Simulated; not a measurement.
AgCl, CsCl type, relaxed with r2SCAN, was run in a plane-wave code under altered settings. All numbers are computed, without spin polarisation but where a row says otherwise.

```xyz
2
Lattice="3.3956 0.0000 0.0000 0.0000 3.3956 0.0000 0.0000 0.0000 3.3956" Properties=species:S:1:pos:R:3 pbc="T T T"
Ag    0.0000    0.0000    0.0000
Cl    1.6978    1.6978    1.6978
```

The base run's other keys:
```yaml
kpoints:
  mp_grid: { grid: [6, 6, 6] }
hamiltonian:
  xc: pbe
scf:
  occupations: { method: fixed }
  n_extra_bands: 4
```

It takes 6 iterations with 751 plane waves at 420 eV and 20 k points, and leaves a mean stress of +1.62 GPa. The gap over this mesh is 0.583 eV. It ran on 4 threads of Arm Neoverse N1, with other jobs on the host.

Outcomes, with energy and stress as changes against the base:

| setting | outcome | ΔF (meV/atom) | Δ mean stress (GPa) | gap on the mesh (eV) | iterations | wall time |
| --- | --- | --- | --- | --- | --- | --- |
| hamiltonian.dispersion: d4 | converged | -365 | -2.69 | 0.583 | 6 | 0.6 s |
| scf.n_extra_bands: 0 | converged | 0.0 | 0.00 | 0.583 | 6 | 0.53 s |
| scf.mixing.preconditioner: resta | converged | 0.0 | 0.00 | 0.583 | 6 | 0.58 s |
| kpoints.mp_grid.shift: [0, 0, 0.5] | converged, warned | -0.8 | -0.01 | 1.018 | 6 | 0.65 s |
| scf.mixing.preconditioner: none | converged | 0.0 | 0.00 | 0.583 | 6 | 0.57 s |
| hamiltonian.pseudopotentials: nc (cutoff then 960 eV) | converged | – | -0.04 | 0.586 | 8 | 1.4 s |
| kpoints.mp_grid.grid: [3, 3, 3] | converged | +44 | +0.49 | 0.850 | 6 | 0.38 s |
| accuracy: high | converged | 0.0 | 0.00 | 0.583 | 8 | 0.66 s |
| basis.ecutwfc: 500 | converged | -1.2 | +0.01 | 0.584 | 6 | 0.7 s |
| scf.n_extra_bands: 24 | converged | 0.0 | 0.00 | 0.583 | 6 | 0.72 s |
| scf.n_extra_bands: 1 | converged | 0.0 | 0.00 | 0.583 | 6 | 0.53 s |
| kpoints.mp_grid.shift: [0.5, 0.5, 0.5] | converged | -2.2 | -0.04 | 1.754 | 6 | 0.46 s |
| scf.occupations: fermi_dirac 0.05 | converged | 0.0 | 0.00 | 0.583 | 6 | 0.55 s |

A dash marks a value that wasn't obtained or can't be compared. Stress is positive in compression. Its mean hides that meshes of lower symmetry stress the axes unequally. The base took 0.56 s.

- hamiltonian.dispersion: d4. The free energy moves by -365 meV an atom, the mean stress by -2.69 GPa and the gap on the mesh by 0.000 eV (to 0.583). D4, pair terms with charge-dependent coefficients and a three-body term, adds to energy, forces and stress after the SCF and leaves the bands alone.
- kpoints.mp_grid.shift: [0, 0, 0.5]. The free energy moves by -0.8 meV an atom, the mean stress by -0.01 GPa and the gap on the mesh by +0.435 eV (to 1.018). The mesh breaks the crystal's symmetry, so the stress, and any force that symmetry no longer fixes, lose it too. The gap changes mostly because other points are sampled; a mesh that misses a band edge overestimates it. Warned: symmetry narrowed by mesh.
- kpoints.mp_grid.grid: [3, 3, 3]. The free energy moves by +44 meV an atom, the mean stress by +0.49 GPa and the gap on the mesh by +0.267 eV (to 0.850). The gap changes mostly because other points are sampled; a mesh that misses a band edge overestimates it. The mesh is too coarse.
- kpoints.mp_grid.shift: [0.5, 0.5, 0.5]. The free energy moves by -2.2 meV an atom, the mean stress by -0.04 GPa and the gap on the mesh by +1.171 eV (to 1.754). The gap changes mostly because other points are sampled; a mesh that misses a band edge overestimates it.

Within 1 meV an atom, 0.1 GPa and 0.005 eV of the base stay: scf.n_extra_bands: 0; scf.mixing.preconditioner: resta; scf.mixing.preconditioner: none; accuracy: high; scf.n_extra_bands: 24; scf.n_extra_bands: 1; scf.occupations: fermi_dirac 0.05.

The runs are scalar-relativistic, without spin-orbit coupling.
